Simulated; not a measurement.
A relaxed cell of Al₃V₂N₅ is given with its symmetry left out. The cell was found from a structure generator's guess, not taken from experiment.

Computed with DFT PBE, scalar-relativistic, plane waves, PAW. Cutoff 420 eV, Γ-centred mesh, Gaussian smearing, no spin polarisation.

```
Al V N
1.0
     2.80229    0.00000    0.00000
    -1.40114    2.42685    0.00000
     0.00000    0.00000   12.96546
Al V N
3 2 5
Direct
  0.66667 0.33333 0.00000
  0.66667 0.33333 0.40051
  0.66667 0.33333 0.59949
  0.66667 0.33333 0.20054
  0.66667 0.33333 0.79946
  0.33333 0.66667 0.09896
  0.33333 0.66667 0.30181
  0.33333 0.66667 0.50000
  0.33333 0.66667 0.69819
  0.33333 0.66667 0.90104
```

The zero of energy is the elements' standard structures at the same level (N₂ as a molecule); no fitted shifts are applied.

**Question.** Find its symmetry and describe it.

**Answer.** P-6m2 (No. 187), with Al and V ordered on tungsten carbide sites. Conventional cell: a = 2.802 Å, c = 12.965 Å. Al on a site of symmetry -6m2 is surrounded by 6 N at 2.06 Å and 2 V at 2.60 Å; Al on a site of symmetry 3m has 6 N at 2.06–2.07 Å, 1 Al at 2.58 Å and 1 V at 2.59 Å; V is surrounded by 6 N at 2.08–2.09 Å, 2 Al at 2.59–2.60 Å and 6 V at 2.80 Å; N on a site of symmetry 3m has 3 Al at 2.06 Å and 3 V at 2.09 Å; 2 more sites not described.

**Question.** How far does it lie from the elements in energy?

**Answer.** −0.79 eV/atom. Whether it is stable depends on the other phases of the system, which aren't compared here.

**Question.** Is it a metal?

**Answer.** There is no gap on the 18×18×4 mesh, but valence and conduction bands overlap by only 0.03 eV, so at this level it is a semimetal.

The last run used an 18×18×4 mesh (in the run's order of axes) for its 10-atom cell and Gaussian smearing of 0.10 eV. The zero gap may come from the functional, which often closes small gaps, or the cell may be a true semimetal. Trial moments died out on the coarse mesh, so the last step has no spin; another magnetic start might hold. A structure relaxed within its symmetry needn't be a true minimum.

Wall time of the runs with 10 atoms in the input, where recorded: PBE single point, 29 s; PBE cell relaxation (3 runs), 28 s to 4.4 min each. They ran on one thread of AMD EPYC (Zen 3). Launch command: `dft run input.yaml --threads 1 --pin off --max-ram 2560MiB --backend cpu --events-out ev --progress --plain --runs-dir out`. This isn't a like-for-like benchmark. The hosts were shared, and the program was a development build.
